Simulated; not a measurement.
An input:

```yaml
crystal:
  lattice:
    - [0.0, 2.8058185975, 2.8058185975]
    - [2.8058185975, 0.0, 2.8058185975]
    - [2.8058185975, 2.8058185975, 0.0]
  atoms:
    - { symbol: Cr, position: [0.125, 0.125, 0.125], spin: 3.003 }
    - { symbol: Cr, position: [0.875, 0.875, 0.875], spin: -3.003 }
hamiltonian:
  xc: rpbe
  pseudopotentials:
    kind: paw
    paw:
      Cr: "pseudopotentials/Cr.paw"
basis:
  ecutwfc: 420
  fft_grid_basis: typed
kpoints:
  mp_grid: { grid: [16, 16, 16], shift: [0, 0, 0] }
magnetization:
  spin_polarized: true
scf:
  occupations: { method: fermi_dirac, width: 0.05 }
output:
  write_density: true
  write_potential: true
  elf: true
  volumetric_format: npy
```

Output

```
Engine: dft, aarch64-unknown-linux-gnu
Pseudopotentials: kind: paw
Pseudopotential: Cr, paw, valence charge 14, recommended cutoff 420 eV (normal) 
Functional definition: RPBE
  parameter kappa = 0.804
  parameter beta = 0.06672455060314922
  exchange = rpbe_x(kappa = kappa, mu = beta*pi^2/3)
  correlation = pbe_c(beta = beta)
Crystal: 2 atoms, lattice volume = 44.178 Å³
Basis set: ecut = 420 eV, 869 PW (Γ)
Bands: 22, of which v1, the nominal top of the filled ones, is band 14 counted from 1 (13 counted from 0)
Symmetry: 24 space group operations
Space group: F-43m (ITA 216), of the structure as read, at distance tolerance 3.5e-5 Å
Magnetic group: BNS 227.130 (UNI 1632), of the structure as read, at distance tolerance 3.5e-5 Å
k-points: 145 of 4096 (time reversal used)
Non-local potential: Cr, projectors of the file, l = 0: 3, l = 1: 2, l = 2: 3, l = 3: 1
PAW form: soft (Blöchl's): semilocal exchange-correlation on the pseudo side does not see the compensation charge
PAW frozen core: Cr, regenerated for the run's functional, and the local potential with it (the file was generated under x = pbe(κ = 0.804, μ = 0.2195149727645171), c = pbe(β = 0.06672455060314922))
PAW one-centre angular grid: Cr, 590 points (default); XC on 64 Gauss nodes
Initial density: superposition of atomic densities (chi_scale 0.1, normalization cell)
Starting moments: Σ|m| = 6.006 μB on 2 of 2 sites
Starting magnetic order: antiferromagnet; an inversion exchanges its spin sublattices: spin-degenerate at every k-point
Initial wavefunctions: pseudopotential atomic-orbital guess
Functional: x = rpbe, c = pbe(β = 0.06672455060314922)
SCF iter   1: F=—  HF=-6761.662229 eV  |F-HF|=—  |Δ(HF+E_count)|=         —  Δρ=4.25e-2 (↑4.25e-2 ↓4.25e-2)  dr2=2.86e0  dr2_m=4.42e-3  M=-0.000 μB ∫|m|=5.279 μB  β_m=0.30  ethr=3.10e-3  ⟨swp⟩=3.1  Hψ=23519  notcnv=0
Mixer restart at iter 1: flushing history
spin=Collinear: Kerker preconditioning applied to the charge; magnetization (m = ρ↑ − ρ↓) channel mixes plain (no charge-response kernel on spin).
SCF iter   2: F=—  HF=-6761.020784 eV  |F-HF|=—  |Δ(HF+E_count)|=   6.41e-1  Δρ=3.19e-2 (↑3.19e-2 ↓3.19e-2)  dr2=4.75e-1  dr2_m=2.99e-1  M=0.000 μB ∫|m|=6.011 μB  β_m=0.37  ethr=3.10e-3  ⟨swp⟩=2.4  Hψ=12720  notcnv=0  defer=622
SCF iter   3: F=—  HF=-6760.946279 eV  |F-HF|=—  |Δ(HF+E_count)|=   7.45e-2  Δρ=3.02e-2 (↑3.02e-2 ↓3.02e-2)  dr2=5.86e-2  dr2_m=3.48e-1  M=-0.000 μB ∫|m|=6.385 μB  β_m=0.49  ethr=1.70e-3  ⟨swp⟩=2.4  Hψ=9542  notcnv=0  defer=622
SCF iter   4: F=—  HF=-6760.951083 eV  |F-HF|=—  |Δ(HF+E_count)|=   4.80e-3  Δρ=1.65e-2 (↑1.65e-2 ↓1.65e-2)  dr2=1.28e-2  dr2_m=1.05e-1  M=0.000 μB ∫|m|=6.538 μB  β_m=0.77  ethr=2.09e-4  ⟨swp⟩=2.7  Hψ=11366  notcnv=0  defer=624
SCF iter   5: F=—  HF=-6760.954154 eV  |F-HF|=—  |Δ(HF+E_count)|=   3.07e-3  Δρ=2.19e-3 (↑2.18e-3 ↓2.19e-3)  dr2=3.51e-4  dr2_m=1.80e-3  M=-0.000 μB ∫|m|=6.671 μB  β_m=0.87  ethr=4.55e-5  ⟨swp⟩=3.0  Hψ=12043  notcnv=0  defer=624
SCF iter   6: F=—  HF=-6760.954159 eV  |F-HF|=—  |Δ(HF+E_count)|=   4.80e-6  Δρ=2.61e-4 (↑2.49e-4 ↓2.61e-4)  dr2=7.29e-5  dr2_m=2.24e-6  M=0.000 μB ∫|m|=6.689 μB  β_m=0.94  ethr=1.25e-6  ⟨swp⟩=2.0  Hψ=8621  notcnv=0  defer=624
SCF iter   7: F=—  HF=-6760.954176 eV  |F-HF|=—  |Δ(HF+E_count)|=   1.65e-5  Δρ=4.72e-5 (↑4.72e-5 ↓3.83e-5)  dr2=3.33e-6  dr2_m=1.79e-7  M=-0.000 μB ∫|m|=6.695 μB  β_m=0.97  ethr=2.60e-7  ⟨swp⟩=2.1  Hψ=8306  notcnv=0  defer=624
SCF iter   8: F=—  HF=-6760.954177 eV  |F-HF|=—  |Δ(HF+E_count)|=   1.04e-6  Δρ=6.20e-5 (↑6.20e-5 ↓1.99e-5)  dr2=2.61e-6  dr2_m=2.69e-7  M=0.000 μB ∫|m|=6.695 μB  β_m=0.81  ethr=1.19e-8  ⟨swp⟩=2.0  Hψ=9470  notcnv=0  defer=624
SCF iter   9: F=—  HF=-6760.954177 eV  |F-HF|=—  |Δ(HF+E_count)|=   9.12e-8  Δρ=2.48e-5 (↑2.48e-5 ↓2.48e-5)  dr2=1.80e-7  dr2_m=2.14e-7  M=0.000 μB ∫|m|=6.694 μB  β_m=0.90  ethr=9.32e-9  ⟨swp⟩=2.4  Hψ=8975  notcnv=0  defer=624
SCF iter  10: F=—  HF=-6760.954177 eV  |F-HF|=—  |Δ(HF+E_count)|=   4.73e-8  Δρ=4.08e-6 (↑4.08e-6 ↓2.73e-6)  dr2=1.21e-8  dr2_m=2.01e-9  M=0.000 μB ∫|m|=6.694 μB  β_m=0.95  ethr=6.41e-10  ⟨swp⟩=2.0  Hψ=8052  notcnv=0  defer=624
SCF iter  11: F=-6760.954177 eV  HF=-6760.954177 eV  |F-HF|=2.86e-9  |Δ(HF+E_count)|=   1.33e-8  Δρ=2.92e-6 (↑2.92e-6 ↓9.16e-7)  dr2=5.17e-9  dr2_m=7.06e-10  M=-0.000 μB ∫|m|=6.694 μB  ethr=4.33e-11  ⟨swp⟩=6.0  Hψ=24097  notcnv=0
SCF 1 converged in 11 iterations: F = -6760.954177 eV  dr2 = 5.17e-9
SCF converged after 11 iterations
Magnetization: -0.0000 μB (14.0000 up, 14.0000 down)
Absolute magnetization: 6.6944 μB (∫|ρ↑−ρ↓|)
Spin contamination: 3.0164 ħ² per cell (⟨S²⟩ above its minimum at these occupations)
Per-site moments (μB) at R_I (Å): [(3.0027458727929415, 1.0023379508364028), (-3.002751198641505, 1.0023379508364028)]
Free energy (F): -6760.954177 eV
Harris-Foulkes:  -6760.954177 eV  (|F-HF|=2.86e-9)
Internal energy: -6760.946229 eV  (E = F + TS)
E sigma→0 (E₀):  -6760.950203 eV
Entropy (-TS):   -0.007948 eV (-3.974 meV/atom)
Fermi energy:    8.374228 eV
--- Per-component energies (eV) ---
  E_band       = -558.469362
  E_kinetic    = 685.647604
  E_local      = -3876.824064  (includes V_loc(G=0)·N_el)
  E_nonlocal   = 171.681225
  E_hartree    = 1654.433280
  E_xc         = -274.332198
  E_vxc        = -348.488329  (∫ρ·V_xc dr)
  E_paw        = -2412.201952  (= ΣΔE_a)
  E_vpaw       = -499.356560  (= ΣTr[D̂ρ^β])
  E_aug_tail   = 0.000791  (compensation charges beyond the density's cutoff)
  E_ewald      = -2709.249362
  E_core_change = -0.101553  (= ΣΔE_core)
  E_smearing   = -0.007948  (= −TS)
  E_closure    = -0.000000  (closes the sum)
  Σ components = -6760.954177   (vs F -6760.954177, Δ=0.00e0)
--- Band table (eV; the first three rows and the last of 290) ---
  k-point 0 ↑: bands = ["-63.4633", "-60.2123", "-34.8157", "-34.8157", "-34.8157", "-31.5706", "-31.5706", "-31.5706", "3.5465", "7.4612", "7.4612", "7.4738", "7.4738", "7.4738", "10.4021", "10.4021", "10.4021", "11.9152", "11.9152", "19.9212", "19.9212", "19.9212"]
  k-point 1 ↑: bands = ["-63.4633", "-60.2124", "-34.8159", "-34.8159", "-34.8157", "-31.5708", "-31.5704", "-31.5704", "3.6074", "7.3979", "7.3979", "7.4704", "7.5459", "7.5459", "10.3501", "10.4108", "10.4108", "11.9095", "11.9095", "18.6322", "19.4524", "19.4524"]
  k-point 2 ↑: bands = ["-63.4630", "-60.2128", "-34.8164", "-34.8164", "-34.8159", "-31.5715", "-31.5698", "-31.5698", "3.7882", "7.3451", "7.3451", "7.4616", "7.6225", "7.6225", "10.1970", "10.4374", "10.4374", "11.8933", "11.8933", "17.2160", "18.9164", "18.9164"]
  k-point 144 ↓: bands = ["-63.4601", "-60.2162", "-34.8293", "-34.8277", "-34.8067", "-31.5847", "-31.5616", "-31.5596", "6.7805", "6.8166", "7.3556", "7.8735", "7.8825", "8.3898", "9.3097", "9.9387", "11.3901", "12.0079", "12.0464", "12.1545", "12.4723", "12.9689"]
```

Run time: the run behind this (2 atoms in its input) took 20 s of wall time on 2 threads of Arm Neoverse V2. The host was shared, so the time is rough. The program was a development build.
